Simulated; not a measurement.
**Stability checks on a candidate for TiRuO4**

The cell was found from a structure generator's guess, not taken from experiment.

Level of theory: DFT PBE, scalar-relativistic, plane waves, PAW. Cutoff 420 eV, Γ-centred 8×8×12 mesh (6-atom cell), Gaussian smearing of 0.10 eV, collinear spin.

```yaml
crystal:
  lattice:
    - [3.27320, -3.33072, 0.00000]
    - [3.27320, 3.33072, 0.00000]
    - [0.00000, 0.00000, 2.96861]
  atoms:
    - { symbol: Ti, position: [0.00000, 0.00000, 0.50000] }
    - { symbol: Ru, position: [0.50000, 0.50000, 0.00000] }
    - { symbol: O, position: [0.30148, 0.69852, 0.50000] }
    - { symbol: O, position: [0.80552, 0.80552, 0.00000] }
    - { symbol: O, position: [0.19448, 0.19448, 0.00000] }
    - { symbol: O, position: [0.69852, 0.30148, 0.50000] }
```

Energies over the elements count from the elements' standard structures at the same level (O₂ as a molecule), with no fitted energy shifts.

Question: These tests were run: energy against the elements; phonons at Γ. What do they show?

Answer:

```
                       test                             result
energy against the elements                      −1.94 eV/atom
               phonons at Γ  imaginary modes down to 102i cm⁻¹
```

It fails one test: phonons at Γ. So it isn't even a local minimum.

Another magnetic order may lie lower. The run for the phonons used an 8×8×12 k mesh and Gaussian smearing of 0.20 eV. The cell carries site moments Ru 0.8; O 0.1 (×2) μB.

Wall time of the runs, where recorded: PBE single point (6 atoms), 6.5 s; PBE cell relaxation (6 atoms), 3 min; PBE phonon run, 26 min. They ran on one thread of Intel Xeon 6975P-C (Granite Rapids). Launch command: `dft run input.yaml --threads 1 --pin off --max-ram 2560MiB --backend cpu --events-out ev --progress --plain --runs-dir out`. This isn't a like-for-like benchmark. The hosts were shared, so the times are rough. The program was a development build.
